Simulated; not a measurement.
Relaxing BaCo₃

These are results of DFT PBE, scalar-relativistic, plane waves, PAW, not measurements. Cutoff 420 eV, Γ-centred k mesh, Gaussian smearing, collinear spin, first started from parallel moments.

The start puts BaCo₃ on the BiF3 (D0_3) structure type (Fm-3m, No. 225), with Ba in place of Bi, Co in place of F, at a guessed volume.

```yaml
crystal:
  lattice:
    - [0.00000, 3.38251, 3.38251]
    - [3.38251, 0.00000, 3.38251]
    - [3.38251, 3.38251, 0.00000]
  atoms:
    - { symbol: Ba, position: [0.00000, 0.00000, 0.00000] }
    - { symbol: Co, position: [0.50000, 0.50000, 0.50000] }
    - { symbol: Co, position: [0.25000, 0.25000, 0.25000] }
    - { symbol: Co, position: [0.75000, 0.75000, 0.75000] }
```

Cell and atoms relax at zero pressure; the relaxation can't lower the symmetry of the start. After a coarse first stage the cell is made exact in the group found at 0.06 Å.

The zero of energy is the elements' standard structures at the same level; no fitted shifts are applied.

Q: What does it relax into?

A: It keeps Fm-3m (No. 225). The result has the BiF3 (D0_3) structure. Conventional cell: a = 6.457 Å. Around Ba lie 8 Co at 2.80 Å and 6 Co at 3.23 Å; Co on Wyckoff site b (1 atom of the primitive cell) is coordinated by 8 Co at 2.80 Å and 6 Ba at 3.23 Å; around Co on Wyckoff site c (2 atoms of the primitive cell) lie 4 Ba at 2.80 Å, 4 Co at 2.80 Å and 6 Co at 3.23 Å.

Space group Fm-3m (No. 225). a = 6.457 Å, b = 6.457 Å, c = 6.457 Å, α = 90.00°, β = 90.00°, γ = 90.00°
```tsv
atom	site	symmetry	x	y	z
Ba	4a	m-3m	0.0000	0.0000	0.0000
Co	4b	m-3m	0.5000	0.0000	0.0000
Co	8c	-43m	0.2500	0.7500	0.7500
```

Q: What are its volume, energy, gap and moment?

A: The volume per atom is 16.82 Å³. The density is 7.75 g/cm³, the energy over the elements is 1.03 eV/atom and the gap on the 12×12×12 mesh is 0 eV (a metal). The net moment per atom is 0.97 μB and the largest site moment is 1.73 μB.

The final run used a 12×12×12 mesh on its 4-atom cell and 0.10 eV smearing. The k mesh leaves about 4 meV/atom of noise in metals. A structure relaxed within its symmetry needn't be a true minimum.

Cost: 4 runs of about 3.5 core-minutes in all, on Arm Neoverse V1 (shared hosts).